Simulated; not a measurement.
# Al started on a Si site next to Si started in the widest void in β-Si3N4, 43 atoms, charge +2 (first site at 0.232, 0.406, 0.417 in fractions of the cell)

All numbers come from an electronic-structure code (PAW, plane waves, no spin–orbit coupling) at the single k point (¼, ¼, ¼) without its symmetry partners. The atoms were relaxed with PBEsol in a fixed cell; other functionals are single points on those atoms unless said otherwise. The valence top and gap of the host come from its small cell on a dense mesh, with the band extrema sought between the mesh points, lined up by the mean potential, PBEsol gap 4.19 eV, r²SCAN gap 4.98 eV. The charge correction uses an assumed dielectric constant of 8.

Cell: a = 7.625 Å, b = 7.625 Å, c = 8.731 Å, α = 90.00°, β = 90.00°, γ = 120.00°.

Nearest atoms after relaxation, from the placed atom (for vacancies from the middle of the vacant sites): N at 1.74 Å, N at 1.89 Å, N at 1.89 Å, N at 1.96 Å, Si at 2.43 Å, Si at 2.47 Å, N at 2.63 Å, Si at 3.05 Å.

Chemical potentials μ are those of reference phases of the elements at zero temperature by the same functional (the usual solids, diamond for C, grey Sn, and the molecules H2, N2, O2, F2, Cl2, Br2 and S8).

| functional | E(defect) − E(host) − Σ nμ + q·E_VBM (eV) | monopole (eV) | alignment (eV) | formation energy at E_F = VBM (eV) | moment (μB) | wall time, shared host |
| --- | --- | --- | --- | --- | --- | --- |
| PBEsol | -0.17 | 1.33 | 0.78 | 1.94 | 1.0 | 44 s on NVIDIA H100 (relaxation) |
| r²SCAN | -0.36 | 1.33 | 0.83 | 1.80 | 1.0 | 9.8 s on NVIDIA H100 |

r²SCAN one-electron levels near the gap (the ten most localised at most), from the host's valence top, not corrected for the charge's images:

```tsv
level (eV)	spin	filling	atoms sharing it	element of the atom with most weight
-0.30	down	1.00	6.1	N
0.26	up	1.00	4.7	Si
2.25	down	0.00	3.9	Si
4.20	up	0.00	5.6	Si
4.82	down	0.00	11.7	Si
5.16	up	0.00	20.0	spread
5.20	down	0.00	20.5	spread
```

All elements are taken at their own reference at once; growth conditions shift these energies, within the limits that competing phases set.

One k point and a cell of this size can leave errors of several tenths of an eV in such numbers.
